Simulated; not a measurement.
Formation energy of VS (zincblende structure)

The computed numbers are results of PBEsol, scalar-relativistic (collinear spin) in a plane-wave PAW code at 420 eV, 10×10×10 k-mesh, Gaussian smearing of 0.05 eV; PAW files: the program's generated set soft_2.

This is a trial structure; measured cells of the compound in the Crystallography Open Database are in space groups Pnma, P63/mmc.

Symmetry: F-43m, No. 216, cubic system. Conventional cell: a = 5.285 Å, b = 5.285 Å, c = 5.285 Å, α = 90.00°, β = 90.00°, γ = 90.00°. V (site symmetry -43m) is surrounded by 4 S at 2.29 Å. S (site symmetry -43m) has 4 V at 2.29 Å as nearest neighbours. (Shells end 15 % past the nearest neighbour.)

The elements were computed in their standard states with the same datasets, cutoff and functional. The compound's run is ferromagnetic, with site spin moments V 1.71 μB. Absolute energies hang on the potentials; compare differences alone.

Energy of the relaxed cell (2 atoms, smearing extrapolated to zero): -3771.349 eV. Elements, in eV/atom: V -2885.290, S -884.892.

What is the formation energy?

[-3771.349 − (1 × -2885.290 + 1 × -884.892)] / 2 = -0.58 eV/atom, or -56 kJ per mole of atoms.

The value is for 0 K, without zero-point energy. Uncorrected semilocal values for oxides, chalcogenides and halides often miss by tenths of an eV an atom. A negative value shows stability against the elements alone, not against other compounds or structures.

The run wasn't fully tested for a lower electronic state. Site moments are of spin, integrated over atomic spheres. Only parallel moments were tried, so the real magnetic order may be another.

Time and hardware: the run behind this (2 atoms in its input, 2 SCF iterations) took 13 s (wall time) on 4 threads of Arm Neoverse N1, with a peak memory of 0.39 GiB. Launch command: `dft run input.yaml --threads 4 --pin off --max-ram 4096MiB --backend cpu --events-out ev --progress --plain --runs-dir out`. The host was shared with other jobs. The program was a development build.
